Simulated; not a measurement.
A relaxed cell of CaO is given with its symmetry left out. The cell was found from a structure generator's guess, not taken from experiment.

Theory: DFT PBE, scalar-relativistic, plane waves, PAW. Cutoff 420 eV, Γ-centred mesh, Gaussian smearing, no spin polarisation.

```
Ca O
1.0
     3.30028    0.00000    0.00000
    -1.65014    2.85813    0.00000
     0.00000    0.00000    2.99863
Ca O
1 1
Direct
  0.66667 0.33333 0.00000
  0.33333 0.66667 0.50000
```

Formation energies are uncorrected and refer to the elements' standard structures at the same level (O₂ as a molecule).

Problem. Find its symmetry and describe it.

Solution. P-6m2 (No. 187), the tungsten carbide type. Conventional cell: a = 3.300 Å, c = 2.999 Å. Ca has 6 O at 2.42 Å; around O lie 6 Ca at 2.42 Å.

Problem. How far does it lie from the elements in energy?

Solution. −2.696 eV/atom. It lies below the elements, which doesn't yet make it stable against other compounds or structures.

Problem. Is it a metal?

Solution. No, the gap on the 9×9×8 mesh is 3.33 eV.

Problem. From what recipe could a structure generator have reached it?

Solution. One such recipe: 6-connected net, two elements alternating (P-6m2, No. 187). Other recipes can lead to the same cell.

The last run used a 9×9×8 mesh (in the run's order of axes) for its 2-atom cell and Gaussian smearing of 0.02 eV. Kohn–Sham gaps at this level usually fall short of measured ones. A later test with randomly moved atoms came back to the same energy, though modes that don't fit the test's cell weren't probed.

Wall-clock times with 2 atoms in the input, where recorded: PBE single point, 0.84 s; PBE cell relaxation (2 runs), 4.1 to 6.6 s each. They ran on one thread of Arm Neoverse V2. Launch command: `dft run input.yaml --threads 1 --pin off --max-ram 2048MiB --backend cpu --events-out ev --progress --plain --runs-dir out`. Each time covers all that its run computed. The hosts were shared with other jobs. The program was a development build.
